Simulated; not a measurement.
A crystal relaxed with r2SCAN in a PAW code has space group Cmmm (No. 65) and a = 7.236 Å, b = 10.136 Å, c = 3.550 Å.

| atom | site | x | y | z |
| --- | --- | --- | --- | --- |
| Hf | 2a | 0.0000 | 0.0000 | 0.0000 |
| Xx | 4j | 0.5000 | 0.1254 | 0.5000 |
| Xx | 4j | 0.5000 | 0.3746 | 0.5000 |
| Sn | 4f | 0.2500 | 0.7500 | 0.5000 |
| Xx | 8p | 0.7499 | 0.8753 | 0.0000 |
| Sn | 2b | 0.5000 | 0.0000 | 0.0000 |

The r2SCAN gap is indirect, 1.59 eV (Z to Γ), below the direct gap of 1.68 eV at Γ. With HSE06 the valence top lies at Z and the conduction bottom at Γ, 2.44 eV higher; the smallest vertical gap, at Γ, is 2.56 eV. Meshes: r2SCAN 4×4×8, HSE06 4×4×4. r2SCAN's ε∞ is 4.9, 5.0 and 5.0 along x, y and z.

Task: Which element is Xx?
A. O
B. Se
C. S
D. Te

Result: A. Xx is O: HfSn3O8 on the sites of the cubic fluorite structure (relaxed group Cmmm). Hf is surrounded by 8 O at 2.18–2.21 Å; O is surrounded by 4 Sn at 2.18–2.21 Å; O is surrounded by 2 Hf at 2.18 Å and 2 Sn at 2.21 Å; Sn is surrounded by 8 O at 2.18–2.21 Å; O is surrounded by 3 Sn at 2.18–2.21 Å and 1 Hf at 2.21 Å.

All values are calculated for a non-magnetic cell, which may be hypothetical.

No spin-orbit coupling is included; it can move band edges with weight on the heavy atoms by tenths of an eV.

The meshes of the hybrids are coarse, so their gaps aren't converged to the digits shown.

For a response run the program warns that the ground state's bands aren't all converged, so ε∞ carries an extra error.

Time and hardware: 7 timed runs behind this (inputs of 12 atoms) took 7.6 to 94 s of wall time each (median 61 s), on one NVIDIA H100 GPU, with 2 threads of AMD EPYC 7R13 (Zen 3). For example: r2SCAN single point, 7.6 s; r2SCAN relaxation, 15 s; HSE06 single point, 94 s. Each time covers all that its run computed. The hosts were shared with other jobs. The program was a development build.
